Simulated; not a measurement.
Input

```yaml
crystal:
  lattice:
    - [5.028061608, 0.0, 0.0]
    - [-2.514030804, 4.3544290843, 0.0]
    - [0.0, 0.0, 3.1196908109]
  atoms:
    - { symbol: Hf, position: [1.0, 1.0, 0.0] }
    - { symbol: Hf, position: [0.3333333333, 0.6666666667, 0.5] }
    - { symbol: Hf, position: [0.6666666667, 0.3333333333, 0.5] }
hamiltonian:
  xc: revpbe
  pseudopotentials:
    kind: paw
    paw:
      Hf: "pseudopotentials/Hf.paw"
basis:
  ecutwfc: 420
  fft_grid_basis: typed
kpoints:
  mp_grid: { grid: [8, 8, 11], shift: [0, 0, 0] }
magnetization:
  spin_polarized: false
scf:
  occupations: { method: fermi_dirac, width: 0.1 }
  lower_state_search: "off"
output:
  stress: true
  write_density: true
  write_potential: true
  elf: true
  volumetric_format: npy
```

Terminal output

```
Engine: dft, x86_64-unknown-linux-gnu
Pseudopotentials: kind: paw
Pseudopotential: Hf, paw, valence charge 26, recommended cutoff 420 eV (normal) 
Functional definition: revPBE
  parameter kappa = 1.245
  parameter beta = 0.06672455060314922
  exchange = pbe_x(kappa = kappa, mu = beta*pi^2/3)
  correlation = pbe_c(beta = beta)
Crystal: 3 atoms, lattice volume = 68.304 Å³
Basis set: ecut = 420 eV, 1349 PW (Γ)
Bands: 47, of which v1, the nominal top of the filled ones, is band 39 counted from 1 (38 counted from 0)
Symmetry: 24 space group operations
Space group: P6/mmm (ITA 191), of the structure as read, at distance tolerance 4.1e-5 Å
k-points: 60 of 704
Non-local potential: Hf, projectors of the file, l = 0: 3, l = 1: 2, l = 2: 2, l = 3: 3
PAW form: soft (Blöchl's): semilocal exchange-correlation on the pseudo side does not see the compensation charge
PAW frozen core: Hf, regenerated for the run's functional, and the local potential with it (the file was generated under x = pbe(κ = 0.804, μ = 0.2195149727645171), c = pbe(β = 0.06672455060314922))
PAW one-centre angular grid: Hf, 590 points (default); XC on 64 Gauss nodes
Initial density: superposition of atomic densities (neutral atoms: chi_scale 0, normalization atom), corrected by the library's trained network
Initial wavefunctions: pseudopotential atomic-orbital guess
Functional: x = revpbe(κ = 1.245, μ = 0.2195149727645171), c = pbe(β = 0.06672455060314922)
SCF iter   1: F=—  HF=-47190.550123 eV  |F-HF|=—  |Δ(HF+E_count)|=         —  Δρ=1.02e-2  dr2=2.05e-1  ethr=1.77e-3  ⟨swp⟩=4.9  Hψ=8356  notcnv=0
SCF iter   2: F=—  HF=-47190.523164 eV  |F-HF|=—  |Δ(HF+E_count)|=   2.70e-2  Δρ=4.46e-3  dr2=2.73e-2  ethr=2.63e-4  ⟨swp⟩=1.1  Hψ=3306  notcnv=0
SCF iter   3: F=—  HF=-47190.519485 eV  |F-HF|=—  |Δ(HF+E_count)|=   3.68e-3  Δρ=1.86e-3  dr2=3.81e-3  ethr=3.51e-5  ⟨swp⟩=2.0  Hψ=4362  notcnv=0
SCF iter   4: F=—  HF=-47190.517540 eV  |F-HF|=—  |Δ(HF+E_count)|=   1.95e-3  Δρ=1.12e-3  dr2=1.21e-3  ethr=4.88e-6  ⟨swp⟩=2.0  Hψ=5202  notcnv=0
SCF iter   5: F=—  HF=-47190.517516 eV  |F-HF|=—  |Δ(HF+E_count)|=   2.31e-5  Δρ=3.62e-4  dr2=8.42e-5  ethr=1.55e-6  ⟨swp⟩=2.0  Hψ=5164  notcnv=0
SCF iter   6: F=—  HF=-47190.517464 eV  |F-HF|=—  |Δ(HF+E_count)|=   5.26e-5  Δρ=1.06e-4  dr2=5.10e-6  ethr=1.08e-7  ⟨swp⟩=2.1  Hψ=5183  notcnv=0
SCF iter   7: F=—  HF=-47190.517457 eV  |F-HF|=—  |Δ(HF+E_count)|=   7.24e-6  Δρ=6.78e-5  dr2=1.87e-6  ethr=6.54e-9  ⟨swp⟩=3.0  Hψ=5611  notcnv=0
SCF iter   8: F=—  HF=-47190.517457 eV  |F-HF|=—  |Δ(HF+E_count)|=   8.54e-8  Δρ=1.85e-5  dr2=3.45e-7  ethr=2.40e-9  ⟨swp⟩=2.1  Hψ=5155  notcnv=0
SCF iter   9: F=-47190.517456 eV  HF=-47190.517456 eV  |F-HF|=2.05e-8  |Δ(HF+E_count)|=   2.98e-7  Δρ=5.32e-6  dr2=2.20e-8  ethr=1.28e-10  ⟨swp⟩=10.6  Hψ=23053  notcnv=0
SCF 1 converged in 9 iterations: F = -47190.517456 eV  dr2 = 2.20e-8
  Residual-converged pass: ⟨swp⟩=1.0  Hψ=3060  notcnv=0  max |occ|·‖R‖ = 7.1e-9 eV (tolerance 1.0e-8 eV)  dr2=2.20e-8  dr2_onsite=1.35e-8  max |Δocc| = 3.0e-11
SCF converged after 9 iterations
Free energy (F): -47190.517456 eV
Harris-Foulkes:  -47190.517456 eV  (|F-HF|=2.05e-8)
Internal energy: -47190.430025 eV  (E = F + TS)
E sigma→0 (E₀):  -47190.473741 eV
Entropy (-TS):   -0.087431 eV (-29.144 meV/atom)
Fermi energy:    19.406984 eV
--- Per-component energies (eV) ---
  E_band       = 76.732789
  E_kinetic    = 1270.830824
  E_local      = -15395.953933  (includes V_loc(G=0)·N_el)
  E_nonlocal   = -3736.932804
  E_hartree    = 7233.133138
  E_xc         = -900.598993
  E_vxc        = -797.452311  (∫ρ·V_xc dr)
  E_paw        = -20808.476702  (= ΣΔE_a)
  E_vpaw       = 4269.973669  (= ΣTr[D̂ρ^β])
  E_aug_tail   = -0.000004  (compensation charges beyond the density's cutoff)
  E_ewald      = -14852.035046
  E_core_change = -0.396505  (= ΣΔE_core)
  E_smearing   = -0.087431  (= −TS)
  E_closure    = 0.000000  (closes the sum)
  Σ components = -47190.517456   (vs F -47190.517456, Δ=0.00e0)
--- Stress (GPa, compression-positive) ---
        0.011275      -0.000000       0.000000
       -0.000000       0.011275       0.000000
        0.000000       0.000000       0.095227
  P = ⅓ Tr σ = 0.0393 GPa (0.393 kbar)
--- Band table (eV; the first three rows and the last of 60) ---
  k-point 0: bands = ["-42.6124", "-42.3321", "-42.2425", "-11.3378", "-11.3378", "-11.2921", "-11.2921", "-10.9686", "-10.7575", "-10.6692", "-10.6134", "-10.6134", "7.4091", "7.4121", "7.4526", "7.4526", "7.4594", "7.4594", "7.4936", "7.7071", "7.7129", "7.7129", "7.7195", "7.7463", "7.7463", "7.7466", "7.7466", "7.7524", "7.7592", "7.7592", "7.7880", "7.8043", "7.8048", "12.2965", "17.0245", "18.7555", "18.7555", "18.7778", "18.7778", "18.7968", "20.5138", "21.5219", "21.5219", "22.2680", "22.2680", "22.3087", "22.3087"]
  k-point 1: bands = ["-42.6103", "-42.3302", "-42.2406", "-11.3295", "-11.3295", "-11.2872", "-11.2872", "-11.0047", "-10.8020", "-10.7066", "-10.6143", "-10.6143", "7.4094", "7.4124", "7.4552", "7.4552", "7.4587", "7.4587", "7.4892", "7.7073", "7.7156", "7.7156", "7.7195", "7.7454", "7.7454", "7.7479", "7.7487", "7.7487", "7.7586", "7.7586", "7.7835", "7.8044", "7.8048", "12.4892", "17.2384", "18.5993", "18.5993", "18.6818", "18.6818", "19.1198", "20.7245", "21.3981", "21.3981", "22.1399", "22.1399", "22.5512", "22.5512"]
  k-point 2: bands = ["-42.6048", "-42.3254", "-42.2355", "-11.3069", "-11.3069", "-11.2741", "-11.2741", "-11.1001", "-10.9201", "-10.8059", "-10.6173", "-10.6173", "7.4102", "7.4130", "7.4567", "7.4567", "7.4622", "7.4622", "7.4780", "7.7081", "7.7196", "7.7226", "7.7226", "7.7364", "7.7431", "7.7431", "7.7534", "7.7534", "7.7579", "7.7579", "7.7719", "7.8044", "7.8048", "13.0398", "17.7694", "18.1946", "18.1946", "18.4260", "18.4260", "20.0653", "21.2759", "21.2759", "21.3544", "21.8038", "21.8038", "23.0211", "23.0211"]
  k-point 59: bands = ["-42.5867", "-42.2708", "-42.2583", "-11.5315", "-11.3792", "-11.3262", "-11.1657", "-11.0997", "-11.0701", "-10.9786", "-10.8794", "-10.5519", "7.4108", "7.4125", "7.4473", "7.4477", "7.4478", "7.4858", "7.4858", "7.7122", "7.7139", "7.7200", "7.7381", "7.7426", "7.7437", "7.7482", "7.7527", "7.7533", "7.7646", "7.7672", "7.7793", "7.7804", "7.7832", "16.1861", "17.0258", "17.7096", "18.0950", "18.4134", "18.4452", "19.6155", "20.2995", "20.7139", "20.9570", "21.9813", "22.7621", "24.1158", "25.5456"]
```

Run time: the revPBE equation of state behind this (3 atoms in its input) took 6.1 s of wall time on 2 threads of AMD EPYC 7R43 (Zen 3). The host was shared, and the program was a development build.
